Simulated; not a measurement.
**Trial structures of Sn2Te3O: starts and ends**

Level of theory: DFT PBE, scalar-relativistic, plane waves, PAW. Settings: cutoff 420 eV, Γ-centred meshes spaced at most about 0.3 Å⁻¹, and about 0.25 Å⁻¹ or finer for metals (2π included), Gaussian smearing. No spin polarisation in the final relaxations.

Each guess was relaxed in cell and atoms at zero pressure, within the symmetry of its start. All energies are static (0 K, no zero-point motion). Coordination counts O or Te atoms around Sn (for each partner element, those within 1.25 times its shortest distance or 1.15 times the sum of covalent radii, where it is the nearest in units of that sum or under 1.3; a plus sign parts groups by distance over the sum of covalent radii; the shortest distance is added where it exceeds 1.18 times the sum of covalent radii; a slash parts the counts of unlike sites).

```tsv
guess	made from	start group	V start (Å³/atom)	end group	V end (Å³/atom)	coordination at the end	gap on mesh (eV)	E over the lowest end (meV/atom)
1	Dy2Fe3Ni type	R-3m	28.3	R-3m	26.2	Sn 3	0	418
2	Zr2As3S type	P4mm	25.0	P4mm	30.7	Sn 1+4/5 from 3.3 Å	0	0
3	random cell	R-3m	30.0	?	?	?	?	?
4	random cell	I4/mmm	33.9	I4/mmm	32.3	Sn 4	0	220
5	CeAl2Pt3 type	P6/mmm	27.8	P6/mmm	30.4	Sn 6 from 3.4 Å	0	692
```

Guess 3 as it starts:

```cif
data_structure
_symmetry_space_group_name_H-M 'R-3m:H'
_symmetry_Int_Tables_number 166
_cell_length_a 6.0344
_cell_length_b 6.0344
_cell_length_c 17.1184
_cell_angle_alpha 90.000
_cell_angle_beta 90.000
_cell_angle_gamma 120.000
_cell_volume 539.83
loop_
_atom_site_label
_atom_site_type_symbol
_atom_site_symmetry_multiplicity
_atom_site_Wyckoff_symbol
_atom_site_fract_x
_atom_site_fract_y
_atom_site_fract_z
_atom_site_occupancy
Sn1 Sn 6 c 0.33333 0.66667 0.76942 1
Te1 Te 9 e 0.50000 0.00000 0.00000 1
O1 O 3 a 0.00000 0.00000 0.00000 1
```

Question: Predict the end of this guess and its energy over the lowest end.

Answer: It ends in space group R-3m (No. 166), with a = 6.418 Å, c = 15.039 Å, 29.8 Å³/atom and no gap. It lies 187 meV/atom over the lowest end, above guess 2 and below guess 4. The shortest distance is 2.02 Å (Sn–O) in this end and 1.98 Å (Sn–O) in the lowest (guess 2). The lowest (guess 2) holds Te–Te nets (shortest 3.01 Å); in this end the shortest Te–Te distance is 3.21 Å, near bonding range too.

```cif
data_structure
_symmetry_space_group_name_H-M 'R-3m:H'
_symmetry_Int_Tables_number 166
_cell_length_a 6.4176
_cell_length_b 6.4176
_cell_length_c 15.0387
_cell_angle_alpha 90.000
_cell_angle_beta 90.000
_cell_angle_gamma 120.000
_cell_volume 536.39
loop_
_atom_site_label
_atom_site_type_symbol
_atom_site_symmetry_multiplicity
_atom_site_Wyckoff_symbol
_atom_site_fract_x
_atom_site_fract_y
_atom_site_fract_z
_atom_site_occupancy
Sn1 Sn 6 c 0.33333 0.66667 0.80076 1
Te1 Te 9 e 0.16667 0.33333 0.33333 1
O1 O 3 a 0.00000 0.00000 0.00000 1
```

Formation energies are uncorrected and refer to the elements' standard structures at the same level (O₂ as a molecule). The references include grey tin.

Question: Is the lowest end bound against the elements?

Answer: Yes: its formation energy is −0.24 eV/atom. A negative formation energy is needed for stability but isn't enough: competing phases decide.

Weakly bound directions are ill-defined at this level, which has no dispersion term (P4mm, R-3m at 29.8 Å³/atom), and this can change margins and order among such cells. These runs have no spin–orbit coupling, which can matter for Te. The zero gap of I4/mmm may come from the functional, which often closes small gaps. A magnetic state wasn't ruled out in cells without spin, among them P6/mmm. The reference form of Te is held partly by dispersion forces, which this level lacks. Cells relaxed within their symmetry can be saddle points. A lower structure may well exist outside this small set. Some structure types and database cells were kept out of the candidates from the start, so a known form may be missing.

Cost: 5 of the runs behind this (PBE cell relaxation; inputs of 6 atoms) took 14 s to 2.6 min of wall time each (median 35 s), on one thread of AMD EPYC 9R45 (Zen 5). Launch command: `dft run input.yaml --threads 1 --pin off --max-ram 2560MiB --backend cpu --events-out ev --progress --plain --runs-dir out`. The hosts were shared, so the times are rough. The program was a development build.
